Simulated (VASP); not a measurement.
A run of VASP 6.6.1:

The input POSCAR:

```
MgTe
1.0
    3.9799262913      0.0000000000      0.0000000000
   -1.9899631456      3.4467172734      0.0000000000
    0.0000000000      0.0000000000      7.0696351960
Mg Te
2 2
Direct
    0.0000000000      0.0000000000      0.0000000000
    0.0000000000      0.0000000000      0.5000000000
    0.3333333333      0.6666666667      0.2500000000
    0.6666666667      0.3333333333      0.7500000000
```

File INCAR.step1:

```
PREC = Accurate
ENCUT = 520
ISMEAR = 0
SIGMA = 0.01
LREAL = False
LASPH = True
NELM = 100
NBANDS = 16
GGA = PE
ALGO = Normal
EDIFF = 1E-4
LWAVE = True
LCHARG = False
```

INCAR.step2

```
PREC = Accurate
ENCUT = 520
EDIFF = 1E-6
ISMEAR = 0
SIGMA = 0.01
LREAL = False
LASPH = True
NELM = 100
ALGO = Normal
ISIF = 2
LWAVE = False
LCHARG = False
METAGGA = R2SCAN
LMIXTAU = True
NBANDS = 16
ISTART = 1
```

Contents of KPOINTS:

```
regular mesh
0
Gamma
  12 12 4
```

Potentials or basis: VASP PAW PBE potentials, release 64 (Mg, Te).

The run is started by

```console
$ cat potpaw_PBE.64/Mg/POTCAR potpaw_PBE.64/Te/POTCAR > POTCAR
$ cp INCAR.step1 INCAR
$ mpirun -np 1 vasp_std > vasp.out
$ cp INCAR.step2 INCAR
$ mpirun -np 1 vasp_std > vasp.out
```

Hardware: 1 thread of Intel(R) Xeon(R) 6975P-C (Granite Rapids), on a shared host.

**Question.** Estimate the wall time of this run.

**Answer.** Wall time 3.2 min on 1 thread of Intel(R) Xeon(R) 6975P-C (Granite Rapids), with other jobs on the host, peak memory 0.27 GiB. Counts: scf iterations 14, k points 57.
